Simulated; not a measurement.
Crystal: MgSe.

```xyz
2
Lattice="4.4903 0.0000 0.0000 -2.2451 3.8887 0.0000 0.0000 0.0000 2.7588" Properties=species:S:1:pos:R:3 pbc="T T T"
Mg    0.0000    0.0000    0.0000
Se    2.2451    1.2962    1.3794
```

The cell was built by a generator and needn't be a form met in nature.

- Program: an electronic-structure code
- Task: relaxation of cell and atoms
- Functional: PBE
- Dispersion: D4
- Potentials or basis: built-in PAW
- Cutoff: 420 eV (not typed: the program's choice for these potentials)
- k mesh: 7 × 7 × 10
- Occupations: fermi-dirac, width 0.05 eV
- Spin: no spin polarisation

At the start: volume 24.09 Å³/atom.

How do energy, volume and symmetry change on relaxing?

It ends after 12 steps and the volume is 21.09 Å³/atom (-12.4 %); space group P-6m2 (No. 187, to 0.05 Å).

The path:
| step | energy change (eV) | largest force (eV/Å) | volume (Å³) |
| --- | --- | --- | --- |
| 1 | 0.0000 | 0.0000 | 48.17 |
| 2 | -0.1904 | 0.0000 | 48.04 |
| 3 | -0.5067 | 0.0000 | 47.82 |
| 4 | -0.8593 | 0.0000 | 46.58 |
| 5 | -1.2299 | 0.0000 | 43.56 |
| 6 | -1.3347 | 0.0000 | 41.29 |
| 7 | -1.3372 | 0.0000 | 41.90 |
| 8 | -1.3372 | 0.0000 | 41.99 |
| 9 | -1.3463 | 0.0000 | 41.99 |
| 10 | -1.3469 | 0.0000 | 42.16 |
| 11 | -1.3469 | 0.0000 | 42.18 |
| 12 | -1.3469 | 0.0000 | 42.18 |

Final structure:
```xyz
2
Lattice="3.7546 0.0000 0.0000 -1.8773 3.2516 0.0000 0.0000 0.0000 3.4548" Properties=species:S:1:pos:R:3 pbc="T T T"
Mg    0.0000    0.0000    0.0000
Se    1.8773    1.0839    1.7274
```

Caveat: the plane-wave basis is chosen anew once the cell has moved, so the energies of steps on either side of that aren't comparable.

Time and hardware: the PBE+D4 cell relaxation behind this (2 atoms in its input) took 28 s on 2 threads of Arm Neoverse V2, with a peak memory of 0.35 GiB. The command was `dft run input.yaml --threads 2 --pin off --max-ram 5632MiB --backend cpu --events-out ev --progress --plain --runs-dir out`. The host was shared with other jobs. The program was a development build.
